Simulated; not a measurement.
The calculation used DFT PBE, scalar-relativistic, plane waves, PAW. All cells share a 420 eV cutoff and Γ-centred k meshes spaced at most about 0.3 Å⁻¹ (about 0.25 or finer for metals, 2π included). No spin polarisation.

These are static total energies at zero pressure.

**Question.** Order these relaxed structures of Sc2BP3 by energy, lowest first, with the energy over the lowest of them.
1.

```
CELL_PARAMETERS angstrom
3.23791 0.00000 0.00000
0.00000 3.23791 0.00000
0.00000 0.00000 8.37990
ATOMIC_POSITIONS crystal
Sc 0.50000 0.00000 0.75028
Sc 0.00000 0.50000 0.24973
B 0.50000 0.50000 0.00000
P 0.50000 0.00000 0.41996
P 0.00000 0.50000 0.58004
P 0.00000 0.00000 0.00000
```

2.

```
CELL_PARAMETERS angstrom
3.88189 0.00000 0.00000
0.00000 3.88189 0.00000
0.00000 0.00000 8.54877
ATOMIC_POSITIONS crystal
Sc 0.50000 0.00000 0.19157
Sc 0.00000 0.50000 0.80843
B 0.50000 0.50000 0.50000
P 0.00000 0.00000 0.37879
P 0.00000 0.00000 0.62121
P 0.50000 0.50000 0.00000
```

**Answer.** 1 (0 meV/atom), 2 (609 meV/atom). Forms: cell 1 P-4m2; cell 2 P-4m2. Cell 2 holds P–P pairs (shortest 2.07 Å); in cell 1 the shortest P–P distance is 2.65 Å, near bonding range too. Both come from invented guesses. Shaken at random and relaxed again, cell 1 falls into a cell with space group Pm (No. 6), 187 meV/atom lower and the lowest form computed, so it is a saddle point or a shallow minimum.

Cells without such a test can be saddle points. Some candidate types were left out of the draw beforehand, so a known form may be missing.
